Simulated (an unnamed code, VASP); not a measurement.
# Two plane-wave programs on HC18N

```
CELL_PARAMETERS angstrom
7.39800 0.00000 0.00000
-3.69900 6.40686 0.00000
0.00000 0.00000 12.00000
ATOMIC_POSITIONS crystal
C 0.99944 0.01609 0.07716
C 0.21913 0.12608 0.07666
C 0.99971 0.34569 0.08372
C 0.22016 0.45913 0.07612
C 0.00039 0.68790 0.08389
C 0.22022 0.79449 0.07611
C 0.33039 0.01424 0.07607
C 0.55086 0.12127 0.08362
C 0.33032 0.34954 0.07604
C 0.55017 0.46280 0.08376
C 0.33144 0.68223 0.07672
C 0.55112 0.79193 0.07718
C 0.66198 0.01508 0.08099
C 0.88859 0.12839 0.08101
C 0.65698 0.34518 0.10815
C 0.89353 0.46345 0.10833
C 0.66180 0.67960 0.08142
C 0.88876 0.79307 0.08145
N 0.77513 0.41086 0.21459
H 0.77493 0.28396 0.24786
```

Alike in both runs: functional r2SCAN; k mesh 2 × 2 × 1; occupations fermi-dirac, width 0.05 eV; no spin polarisation.

The unnamed code relaxed the structure, and its values are those at the end. VASP's run is a single point on that final structure, the one shown.

```csv
,VASP,unnamed code
version,VASP 6.6.1,unnamed code
potentials or method,"VASP PAW PBE potentials, release 64 (C, N, H)","scalar-relativistic, plane waves, PAW"
plane-wave cutoff (eV),520,500
valence electrons in the cell,78,78
```

The unnamed code gave:

* rms of the force components (eV/Å): 0.006

Which values does VASP return?

rms of the force components (eV/Å): 0.028.

The functional is the same, so the differences come from potentials, cutoffs and numerics.

Caveats: the k mesh is coarse (spacing up to 0.49 Å⁻¹), so the values aren't converged; the PAW data sets were made with another functional, which shifts forces and pressure a little (VASP). r2SCAN opens gaps a little over a GGA but as a rule still falls short of measured ones.

Run times:

- unnamed code: 290 s of wall time on 2 threads of an Arm Neoverse V1, started by `dft run input.yaml --threads 2 --pin off --max-ram 5120MiB --backend cpu --events-out ev --progress --plain --runs-dir out`.

Each time is that of a single run on a host shared with other jobs, which can slow it. The unnamed code's time covers its whole relaxation, of 12 steps. The unnamed code was a development build. These times show the scale of the cost.
